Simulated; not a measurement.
Theory: DFT PBE, scalar-relativistic, plane waves, PAW, and for the lanthanide a 4f-in-core norm-conserving potential. Settings: cutoff 690 eV, Γ-centred meshes spaced at most about 0.3 Å⁻¹, and about 0.25 Å⁻¹ or finer for metals (2π included), Gaussian smearing. No spin polarisation in the final relaxations.

Temperature and zero-point effects are left out. All come from trial cells, and lower structures may exist.

Question: Order these relaxed structures of HoAl₃Br by energy, lowest first, with the energy over the lowest of them.
A.

```cif
data_structure
_symmetry_space_group_name_H-M 'Cmmm'
_symmetry_Int_Tables_number 65
_cell_length_a 5.2339
_cell_length_b 11.0252
_cell_length_c 5.8817
_cell_angle_alpha 90.000
_cell_angle_beta 90.000
_cell_angle_gamma 90.000
_cell_volume 339.40
loop_
_atom_site_label
_atom_site_type_symbol
_atom_site_symmetry_multiplicity
_atom_site_Wyckoff_symbol
_atom_site_fract_x
_atom_site_fract_y
_atom_site_fract_z
_atom_site_occupancy
Ho1 Ho 2 a 0.00000 0.00000 0.00000 1
Al1 Al 2 d 0.00000 0.00000 0.50000 1
Al2 Al 4 e 0.75000 0.75000 0.00000 1
Br1 Br 2 c 0.50000 0.00000 0.50000 1
```

B.

```cif
data_structure
_symmetry_space_group_name_H-M 'Pm-3m'
_symmetry_Int_Tables_number 221
_cell_length_a 5.0783
_cell_length_b 5.0783
_cell_length_c 5.0783
_cell_angle_alpha 90.000
_cell_angle_beta 90.000
_cell_angle_gamma 90.000
_cell_volume 130.96
loop_
_atom_site_label
_atom_site_type_symbol
_atom_site_symmetry_multiplicity
_atom_site_Wyckoff_symbol
_atom_site_fract_x
_atom_site_fract_y
_atom_site_fract_z
_atom_site_occupancy
Ho1 Ho 1 b 0.50000 0.50000 0.50000 1
Al1 Al 3 d 0.50000 0.00000 0.00000 1
Br1 Br 1 a 0.00000 0.00000 0.00000 1
```

C.

```cif
data_structure
_symmetry_space_group_name_H-M 'R-3m:H'
_symmetry_Int_Tables_number 166
_cell_length_a 5.9214
_cell_length_b 5.9214
_cell_length_c 15.1456
_cell_angle_alpha 90.000
_cell_angle_beta 90.000
_cell_angle_gamma 120.000
_cell_volume 459.91
loop_
_atom_site_label
_atom_site_type_symbol
_atom_site_symmetry_multiplicity
_atom_site_Wyckoff_symbol
_atom_site_fract_x
_atom_site_fract_y
_atom_site_fract_z
_atom_site_occupancy
Ho1 Ho 3 b 0.66667 0.33333 0.83333 1
Al1 Al 9 d 0.16667 0.33333 0.83333 1
Br1 Br 3 a 0.00000 0.00000 0.00000 1
```

D.

```cif
data_structure
_symmetry_space_group_name_H-M 'P4mm'
_symmetry_Int_Tables_number 99
_cell_length_a 3.8838
_cell_length_b 3.8838
_cell_length_c 7.7190
_cell_angle_alpha 90.000
_cell_angle_beta 90.000
_cell_angle_gamma 90.000
_cell_volume 116.43
loop_
_atom_site_label
_atom_site_type_symbol
_atom_site_symmetry_multiplicity
_atom_site_Wyckoff_symbol
_atom_site_fract_x
_atom_site_fract_y
_atom_site_fract_z
_atom_site_occupancy
Ho1 Ho 1 a 0.00000 0.00000 0.20249 1
Al1 Al 2 c 0.50000 0.00000 0.88254 1
Al2 Al 1 a 0.00000 0.00000 0.62731 1
Br1 Br 1 b 0.50000 0.50000 0.33991 1
```

Answer: D (0 meV/atom), C (427 meV/atom), A (760 meV/atom), B (802 meV/atom). Forms: D P4mm; C R-3m; A Cmmm; B antiperovskite type, Pm-3m. Counting Al or Ho atoms around Br (for each partner element, those within 1.25 times its shortest distance or 1.15 times the sum of covalent radii, where it is the nearest in units of that sum or under 1.3; a plus sign parts groups by distance over the sum of covalent radii; the shortest distance is added where it exceeds 1.18 times the sum of covalent radii): D has Br 4; C has Br 6 from 3.0 Å; A has Br 2+4; B has Br 6.

A magnetic state wasn't ruled out in cells without spin, among them P4mm, Cmmm. Cells relaxed within their symmetry can be saddle points. Some candidate types were left out of the draw beforehand, so a known form may be missing.

The lanthanide is trivalent by construction, without f bands, f moments or other valences.

Time and hardware: 4 of the runs behind this (PBE cell relaxation; inputs of 5 atoms) needed 88 s to 6.5 min of wall time each, on one thread of Intel Xeon at 2.5 GHz (Skylake/Cascade Lake). Launch command: `dft run input.yaml --threads 1 --pin off --max-ram 2560MiB --backend cpu --events-out ev --progress --plain --runs-dir out`. The hosts were shared, so the times are rough. The program was a development build.
